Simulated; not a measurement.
Suppose TePt takes space group P4/mmm (No. 123), with Te on 1d; Pt on 1c.

These are results of DFT PBE, scalar-relativistic, plane waves, PAW, not measurements. Cutoff 420 eV, Γ-centred mesh, Gaussian smearing, no spin polarisation.

Energies over the elements count from the elements' standard structures at the same level, with no fitted energy shifts.

Q: Give the relaxed lattice parameters and positions.

A:

Space group P4/mmm (No. 123). a = 2.967 Å, b = 2.967 Å, c = 5.272 Å, α = 90.00°, β = 90.00°, γ = 90.00°
```
atom  site  symmetry       x       y       z
  Te    1d     4/mmm  0.5000  0.5000  0.5000
  Pt    1c     4/mmm  0.5000  0.5000  0.0000
```

Te has 2 Pt at 2.64 Å and 4 Te at 2.97 Å; Pt has 2 Te at 2.64 Å and 4 Pt at 2.97 Å. Another local minimum with the same sites may exist.

Q: And its energy and gap?

A: The energy over the elements is +0.25 eV/atom. The gap on the 18×18×12 mesh of the 2-atom cell is 0 eV (a metal). A positive value: parting into the elements would lower its energy.

The last run used Gaussian smearing of 0.10 eV. Spin–orbit coupling, which can matter for Pt and Te, is left out. The reference form of Te is held partly by dispersion forces, which this level lacks. Symmetry constrained the relaxation, so the result can be a saddle point.

Wall times with 2 atoms in the input, where recorded: PBE single point, 1.8 s; PBE cell relaxation (2 runs), 16 to 99 s each. They ran on one thread of Intel Xeon at 2.6 GHz (Ice Lake). Each time covers all that its run computed. The hosts were shared with other jobs. The program was a development build.
